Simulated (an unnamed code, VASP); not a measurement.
**Co26W (twin(10-12) boundary in hcp Co with W (substitutional)): VASP beside the unnamed code**

Aim: how closely do two programs agree when they are given the same cell, functional and k mesh? The structure shown is the start of the unnamed-code relaxation below; VASP solves that cell, so the two are compared at the walk's first step.

Method: plane waves, with VASP 6.6.1 beside it; PBE, in the unnamed code.

## (1) Set-up

The cell holds 27 atoms: 26 Co and 1 W. Cell: a = 5.963 Å, b = 2.505 Å, c = 31.041 Å, α = 90.0°, β = 90.0°, γ = 90.0°. It derives from Co. As first built, before any earlier steps moved the atoms or strained the cell (in the runner's words): plane [1, 0, 2]; removed 1; opened 0.2. Vacuum lies along c.

## (2) the unnamed code: relaxation, PBE

The unnamed code runs on its PAW soft_1 files.

The two programs are compared at the cell with which this relaxation starts, whose forces are those of its first step.

input.yaml

```yaml
crystal:
  lattice:
    - [5.9626723849, 0.0, 0.0]
    - [0.0, 2.5054, 0.0]
    - [0.0, 0.0, 31.0405846678]
  atoms:
    - { symbol: Co, position: [0.0741388065, 0.4166666667, 0.1610794401], spin: 2.0 }
    - { symbol: Co, position: [0.3975869657, 0.9166666666, 0.1930385428], spin: 2.0 }
    - { symbol: Co, position: [0.8093110452, 0.9166666667, 0.2090180942], spin: 2.0 }
    - { symbol: Co, position: [0.1327592044, 0.4166666666, 0.2409771969], spin: 2.0 }
    - { symbol: Co, position: [0.5444832839, 0.4166666667, 0.2569567483], spin: 2.0 }
    - { symbol: Co, position: [0.8679314431, 0.9166666666, 0.288915851], spin: 2.0 }
    - { symbol: Co, position: [0.2796555226, 0.9166666667, 0.3048954023], spin: 2.0 }
    - { symbol: Co, position: [0.6031036818, 0.4166666666, 0.336854505], spin: 2.0 }
    - { symbol: Co, position: [0.0148277613, 0.4166666667, 0.3528340564], spin: 2.0 }
    - { symbol: Co, position: [0.3382759205, 0.9166666666, 0.3847931591], spin: 2.0 }
    - { symbol: Co, position: [0.75, 0.9166666667, 0.4007727104], spin: 2.0 }
    - { symbol: W, position: [0.0734481591, 0.4166666666, 0.4327318131] }
    - { symbol: Co, position: [0.75, 0.9166666667, 0.4711340934], spin: 2.0 }
    - { symbol: Co, position: [0.3382759205, 0.9166666666, 0.4871136448], spin: 2.0 }
    - { symbol: Co, position: [0.0148277613, 0.4166666667, 0.5190727475], spin: 2.0 }
    - { symbol: Co, position: [0.6031036818, 0.4166666666, 0.5350522988], spin: 2.0 }
    - { symbol: Co, position: [0.2796555226, 0.9166666667, 0.5670114015], spin: 2.0 }
    - { symbol: Co, position: [0.8679314431, 0.9166666666, 0.5829909529], spin: 2.0 }
    - { symbol: Co, position: [0.5444832839, 0.4166666667, 0.6149500556], spin: 2.0 }
    - { symbol: Co, position: [0.1327592044, 0.4166666666, 0.630929607], spin: 2.0 }
    - { symbol: Co, position: [0.8093110452, 0.9166666667, 0.6628887097], spin: 2.0 }
    - { symbol: Co, position: [0.3975869657, 0.9166666666, 0.678868261], spin: 2.0 }
    - { symbol: Co, position: [0.0741388065, 0.4166666667, 0.7108273637], spin: 2.0 }
    - { symbol: Co, position: [0.662414727, 0.4166666666, 0.7268069151], spin: 2.0 }
    - { symbol: Co, position: [0.3389665678, 0.9166666667, 0.7587660178], spin: 2.0 }
    - { symbol: Co, position: [0.9272424883, 0.9166666666, 0.7747455691], spin: 2.0 }
    - { symbol: Co, position: [0.6037943291, 0.4166666667, 0.8067046718], spin: 2.0 }
magnetization:
  spin_polarized: true
kpoints:
  mp_grid: { grid: [4, 9, 1] }
hamiltonian:
  xc: pbe
  pseudopotentials: { kind: paw, paw: { folder: soft_1 } }
scf:
  occupations: { method: fermi_dirac, width: 0.1 }
relax:
  f_tol: 0.03
  max_steps: 80
  constraints: [{ sites: [0, 1, 2, 3, 4, 5] }]
```

Run with:

```sh
dft run input.yaml --threads 8 --pin off --max-ram 15360MiB --backend cpu --events-out ev --progress --plain --runs-dir out
```

Numbers of over 12 decimals in the logs are rounded to 6 here.

Log:

```text
Engine: dft, x86_64-unknown-linux-gnu
Pseudopotentials: kind: paw
Pseudopotential: Co, paw, valence charge 17, recommended cutoff 420 eV (normal), soft_1/Co.paw
Pseudopotential: W, paw, valence charge 14, recommended cutoff 420 eV (normal), soft_1/W.paw
Functional definition: PBE
  parameter kappa = 0.804
  parameter beta = 0.066725
  exchange = pbe_x(kappa = kappa, mu = beta*pi^2/3)
  correlation = pbe_c(beta = beta)
Crystal: 27 atoms, lattice volume = 463.712 Å³
Basis set: ecut = 420 eV, 8989 PW (Γ), exchange–correlation on 80×36×432 points (8 copies of the dense FFT grid, shifted against one another)
Bands: 305, of which v1, the nominal top of the filled ones, is band 228 counted from 1 (227 counted from 0)
Symmetry: 2 space group operations
Space group: Pm (ITA 6), of the structure as read, at distance tolerance 7.7e-5 Å
Magnetic group: BNS 6.18 (UNI 25), of the structure as read, at distance tolerance 7.7e-5 Å
k-points: 15 of 36 (time reversal used)
Non-local potential: Co, projectors of the file, l = 0: 3, l = 1: 2, l = 2: 3, l = 3: 1
Non-local potential: W, projectors of the file, l = 0: 3, l = 1: 2, l = 2: 2, l = 3: 1
PAW form: soft (Blöchl's): semilocal exchange-correlation on the pseudo side does not see the compensation charge
PAW one-centre angular grid: Co, 590 points (default); XC on 64 Gauss nodes
PAW one-centre angular grid: W, 590 points (default); XC on 64 Gauss nodes
Initial density: superposition of atomic densities (neutral atoms: chi_scale 0, normalization atom)
Starting moments: Σ|m| = 52 μB on 26 of 27 sites
Initial wavefunctions: pseudopotential atomic-orbital guess
Functional: x = pbe(κ = 0.804, μ = 0.219515), c = pbe(β = 0.066725)
SCF iter   1: F=—  HF=-143649.795716 eV  |F-HF|=—  |Δ(HF+E_count)|=         —  Δρ=5.02e-2 (↑2.33e-2 ↓5.02e-2)  dr2=7.20e1  dr2_m=1.86e0  M=47.743 μB ∫|m|=49.821 μB  β_m=0.30  ethr=3.10e-3  ⟨swp⟩=6.7  Hψ=36118  notcnv=0  defer=766
Mixer restart at iter 1: flushing history
preconditioner: auto → LDOS  [metal: Δε(μ)=0.003 eV  Ē_g=7.718 eV  σ=0.100 eV  W_gap=0.01  n_scr=136 (ndim 8)  ℏωp=26.7 eV  f_vac=0.301  D(μ)=29.60/eV (n_scr^D=340)]
spin=Collinear: LDOS preconditioning applied to the charge; magnetization (m = ρ↑ − ρ↓) channel mixes plain (no charge-response kernel on spin).
SCF iter   2: F=—  HF=-143642.615163 eV  |F-HF|=—  |Δ(HF+E_count)|=    7.18e0  Δρ=2.73e-2 (↑2.73e-2 ↓1.57e-2)  dr2=1.78e1  dr2_m=1.10e0  M=47.118 μB ∫|m|=49.773 μB  β_m=0.31  ethr=3.10e-3  ⟨swp⟩=2.7  Hψ=15150  notcnv=0  defer=1093
SCF iter   3: F=—  HF=-143649.941800 eV  |F-HF|=—  |Δ(HF+E_count)|=    7.33e0  Δρ=1.38e-2 (↑1.38e-2 ↓1.05e-2)  dr2=5.13e0  dr2_m=3.14e-1  M=46.096 μB ∫|m|=49.130 μB  β_m=0.43  ethr=3.10e-3  ⟨swp⟩=2.2  Hψ=10974  notcnv=0  defer=1094
SCF iter   4: F=—  HF=-143657.243450 eV  |F-HF|=—  |Δ(HF+E_count)|=    7.30e0  Δρ=8.37e-3 (↑5.25e-3 ↓8.37e-3)  dr2=2.58e-1  dr2_m=1.41e-1  M=44.169 μB ∫|m|=48.230 μB  β_m=0.72  ethr=1.13e-3  ⟨swp⟩=2.8  Hψ=13628  notcnv=0  defer=1098
SCF iter   5: F=—  HF=-143659.186714 eV  |F-HF|=—  |Δ(HF+E_count)|=         —  Δρ=1.89e-2 (↑6.41e-3 ↓1.89e-2)  dr2=9.86e-1  dr2_m=5.74e-1  M=41.596 μB ∫|m|=46.103 μB  β_m=0.72  ethr=5.65e-5  ⟨swp⟩=2.4  Hψ=17965  notcnv=0  defer=1099
SCF iter   6: F=—  HF=-143659.162665 eV  |F-HF|=—  |Δ(HF+E_count)|=   2.40e-2  Δρ=5.19e-3 (↑3.77e-3 ↓5.19e-3)  dr2=3.38e-1  dr2_m=5.69e-2  M=40.684 μB ∫|m|=45.556 μB  β_m=0.76  ethr=5.65e-5  ⟨swp⟩=2.1  Hψ=16640  notcnv=0  defer=1103
SCF iter   7: F=—  HF=-143659.219659 eV  |F-HF|=—  |Δ(HF+E_count)|=   5.70e-2  Δρ=4.92e-3 (↑4.92e-3 ↓4.19e-3)  dr2=2.46e-1  dr2_m=8.25e-3  M=40.732 μB ∫|m|=45.431 μB  β_m=0.71  ethr=5.65e-5  ⟨swp⟩=2.1  Hψ=18203  notcnv=0  defer=1132
SCF iter   8: F=—  HF=-143659.269523 eV  |F-HF|=—  |Δ(HF+E_count)|=   4.99e-2  Δρ=3.16e-3 (↑3.16e-3 ↓2.13e-3)  dr2=1.61e-1  dr2_m=3.96e-3  M=40.949 μB ∫|m|=45.508 μB  β_m=0.58  ethr=5.39e-5  ⟨swp⟩=2.0  Hψ=14397  notcnv=0  defer=1114
SCF iter   9: F=—  HF=-143659.247842 eV  |F-HF|=—  |Δ(HF+E_count)|=   2.17e-2  Δρ=1.13e-3 (↑1.13e-3 ↓1.01e-3)  dr2=1.40e-2  dr2_m=2.47e-3  M=41.000 μB ∫|m|=45.518 μB  β_m=0.63  ethr=3.53e-5  ⟨swp⟩=2.0  Hψ=14120  notcnv=0  defer=1112
[...]
SCF 4 converged in 9 iterations: F = -143659.687982 eV  dr2 = 2.53e-6
relax step   4: F+E_penalty+E_count = -143659.68798218 eV  Δ(F+E_penalty+E_count) = -1.540e-2 eV  max|allowed force component| = 9.191e-2 eV/Å  Δτ_max = 0.0324 Å  (9 SCF iters, dr2 threshold 1.79e-5 eV, accepted)
SCF iter   1: F=—  HF=-143659.688355 eV  |F-HF|=—  |Δ(HF+E_count)|=         —  Δρ=7.15e-4 (↑7.02e-4 ↓7.15e-4)  dr2=3.35e-3  dr2_m=1.36e-3  M=40.921 μB ∫|m|=45.384 μB  β_m=0.65  ethr=1.49e-5  ⟨swp⟩=4.1  Hψ=19598  notcnv=0  defer=1128
preconditioner: auto → LDOS  [metal: Δε(μ)=0.004 eV  Ē_g=7.619 eV  σ=0.100 eV  W_gap=0.01  n_scr=48 (ndim 8)  ℏωp=26.7 eV  f_vac=0.317  D(μ)=29.58/eV (n_scr^D=340)]
spin=Collinear: LDOS preconditioning applied to the charge; magnetization (m = ρ↑ − ρ↓) channel mixes plain (no charge-response kernel on spin).
[...]
SCF iter   8: F=—  HF=-143659.689182 eV  |F-HF|=—  |Δ(HF+E_count)|=   1.64e-7  Δρ=4.67e-6 (↑4.67e-6 ↓3.20e-6)  dr2=9.22e-8  dr2_m=4.70e-8  M=40.912 μB ∫|m|=45.377 μB  β_m=0.55  ethr=3.60e-10  ⟨swp⟩=2.2  Hψ=13635  notcnv=0  defer=1128
SCF iter   9: F=—  HF=-143659.689182 eV  |F-HF|=—  |Δ(HF+E_count)|=   1.15e-8  Δρ=2.10e-6 (↑2.10e-6 ↓1.36e-6)  dr2=3.26e-8  dr2_m=9.23e-9  M=40.912 μB ∫|m|=45.377 μB  β_m=0.55  ethr=2.02e-11  ⟨swp⟩=3.3  Hψ=20062  notcnv=0  defer=1128
SCF iter  10: F=-143659.689182 eV  HF=-143659.689182 eV  |F-HF|=1.15e-8  |Δ(HF+E_count)|=   2.01e-9  Δρ=1.65e-6 (↑6.97e-7 ↓1.65e-6)  dr2=1.71e-8  dr2_m=3.19e-9  M=40.912 μB ∫|m|=45.377 μB  ethr=7.16e-12  ⟨swp⟩=1.7  Hψ=26432  notcnv=0
SCF 5 converged in 10 iterations: F = -143659.689182 eV  dr2 = 1.71e-8
relax step   5: F+E_penalty+E_count = -143659.68918164 eV  Δ(F+E_penalty+E_count) = -1.199e-3 eV  max|allowed force component| = 9.192e-3 eV/Å  Δτ_max = 0.0124 Å  (10 SCF iters, accepted)
SCF converged after 10 iterations
Magnetization: 40.9120 μB (248.4560 up, 207.5440 down)
Absolute magnetization: 45.4208 μB (∫|ρ↑−ρ↓|, with the PAW one-centre terms)
Spin contamination: 0.8833 ħ² per cell (⟨S²⟩ above its minimum at these occupations)
Per-site moments (μB) at R_I (Å): [(1.875688, 1.033141), (1.829361, 1.033141), (1.783829, 1.033141), (1.714615, 1.032134), (1.670499, 1.003765), (1.708989, 1.024109), (1.673589, 1.016871), (1.587545, 1.003765), (1.476976, 1.024997), (1.347311, 0.976437), (1.459709, 0.965898), (-0.164123, 1.0334775), (1.464926, 0.965898), (1.347970, 0.975527), (1.480909, 1.026921), (1.594206, 1.004189), (1.665248, 1.014365), (1.691694, 1.012757), (1.680551, 1.006391), (1.664727, 1.016798), (1.662579, 1.012757), (1.689255, 1.019141), (1.661427, 1.008399), (1.710850, 0.957176), (1.759240, 1.001615), (1.784190, 1.001615), (1.816289, 0.957176)]
Free energy (F): -143659.689182 eV
Harris-Foulkes:  -143659.689182 eV  (|F-HF|=1.15e-8)
Internal energy: -143658.705125 eV  (E = F + TS)
E sigma→0 (E₀):  -143659.197153 eV
Entropy (-TS):   -0.984057 eV (-36.447 meV/atom)
Fermi energy:    10.618673 eV
--- Per-component energies (eV) ---
  E_band       = -10143.744203
  E_kinetic    = 7997.507695
  E_local      = -805987.209070  (includes V_loc(G=0)·N_el)
  E_nonlocal   = 11281.518315
  E_hartree    = 397227.187526
  E_xc         = -2654.011792
  E_vxc        = -3301.692153  (∫ρ·V_xc dr)
  E_paw        = -49446.917138  (= ΣΔE_a)
  E_vpaw       = -14588.266276  (= ΣTr[D̂ρ^β])
  E_aug_tail   = -0.000151  (compensation charges beyond the density's cutoff)
  E_ewald      = 297923.219490
  E_smearing   = -0.984057  (= −TS)
  E_closure    = -0.000000  (closes the sum)
  Σ components = -143659.689182   (vs F -143659.689182, Δ=0.00e0)
--- Forces (eV/Å), atoms counted from 1 ---
  atom   1  Co     0.16157308     0.00000000     0.98654587
  atom   2  Co    -0.11593017     0.00000000     0.16044324
  atom   3  Co     0.08858980     0.00000000    -0.26997739
  atom   4  Co    -0.03420431     0.00000000    -0.37248089
  atom   5  Co    -0.04090508     0.00000000    -0.24488106
  atom   6  Co    -0.07084108     0.00000000    -0.25207768
  atom   7  Co     0.00012181     0.00000000    -0.00351600
  atom   8  Co     0.00007144     0.00000000    -0.00108719
  atom   9  Co    -0.00321758     0.00000000    -0.00200512
  atom  10  Co     0.00115447     0.00000000     0.00594325
  atom  11  Co     0.00241967     0.00000000     0.00053034
  atom  12  W      0.00683221     0.00000000    -0.00616963
  atom  13  Co    -0.00722617     0.00000000     0.00502629
  atom  14  Co     0.00417540     0.00000000    -0.00619828
  atom  15  Co    -0.00826431     0.00000000     0.00736979
  atom  16  Co     0.00919248     0.00000000    -0.00309141
  atom  17  Co    -0.00273780     0.00000000     0.00193682
  atom  18  Co    -0.00227213     0.00000000    -0.00220790
  atom  19  Co     0.00584664     0.00000000    -0.00310254
  atom  20  Co    -0.00015720     0.00000000     0.00204632
  atom  21  Co     0.00033384     0.00000000    -0.00108856
  atom  22  Co     0.00019526     0.00000000     0.00092976
  atom  23  Co     0.00297892     0.00000000    -0.00180312
  atom  24  Co     0.00055823     0.00000000    -0.00010987
  atom  25  Co     0.00006270     0.00000000    -0.00203218
  atom  26  Co    -0.00027704     0.00000000     0.00003211
  atom  27  Co     0.00198801     0.00000000     0.00101972
  max |Σ_I F_I| component: 6.11e-5 eV/Å
--- Relaxed structure (5 steps of the walk, 5 accepted, 0 SCFs on fresh bases) ---
  F+E_penalty+E_count = -143659.68918164 eV   max|allowed force component| = 9.192e-3 eV/Å
  atoms:
    - { symbol: Co, position: [0.0741388065, 0.416667, 0.161079] }
    - { symbol: Co, position: [0.3975869657, 0.916667, 0.1930385428] }
    - { symbol: Co, position: [0.8093110452, 0.916667, 0.209018] }
    - { symbol: Co, position: [0.1327592044, 0.416667, 0.240977] }
    - { symbol: Co, position: [0.5444832839, 0.416667, 0.2569567483] }
    - { symbol: Co, position: [0.867931, 0.916667, 0.288916] }
    - { symbol: Co, position: [0.277908, 0.916667, 0.304944] }
    - { symbol: Co, position: [0.598624, 0.416667, 0.334657] }
    - { symbol: Co, position: [0.010913, 0.416667, 0.352360] }
    - { symbol: Co, position: [0.338242, 0.916667, 0.383733] }
    - { symbol: Co, position: [0.729139, 0.916667, 0.397041] }
    - { symbol: W, position: [0.069364, 0.416667, 0.434687] }
    - { symbol: Co, position: [0.729630, 0.916667, 0.472477] }
    - { symbol: Co, position: [0.338757, 0.916667, 0.485399] }
    - { symbol: Co, position: [0.011139, 0.416667, 0.517186] }
    - { symbol: Co, position: [0.598471, 0.416667, 0.534825] }
    - { symbol: Co, position: [0.278035, 0.916667, 0.564124] }
    - { symbol: Co, position: [0.866542, 0.916667, 0.580685] }
    - { symbol: Co, position: [0.543588, 0.416667, 0.612713] }
    - { symbol: Co, position: [0.134100, 0.416667, 0.627614] }
    - { symbol: Co, position: [0.813648, 0.916667, 0.659125] }
    - { symbol: Co, position: [0.398923, 0.916667, 0.675924] }
    - { symbol: Co, position: [0.078722, 0.416667, 0.706309] }
    - { symbol: Co, position: [0.665278, 0.416667, 0.722062] }
    - { symbol: Co, position: [0.340781, 0.916667, 0.755567] }
    - { symbol: Co, position: [0.939063, 0.916667, 0.768389] }
    - { symbol: Co, position: [0.621308, 0.416667, 0.796337] }
```

Run time: 21 min. Hardware: 8 threads of Intel Xeon at 2.50GHz (Skylake/Cascade Lake), shared host; peak memory 6.6 GiB.

Reading the cycles: dr2 is the Hartree energy of the density residual (eV), the measure of convergence; HF is the Harris–Foulkes estimate of the energy, which meets the free energy F at convergence.

(Part 1 of 2 ends here.)

[Lines on the potential files, build, host, timing and source positions are cut from VASP's logs without a mark.]

[Logs are printed without paths, hosts, clocks, repeated set-up lines and the standing remarks that a program may print on its own settings, such as how far it seeks lower states.]

[Hosts, paths, dates, database ids (printed as entryN), source tags and the programs' standing remarks are cut or masked in the printed files.]

[VASP runs that did not converge can be left out without a line of their own.]
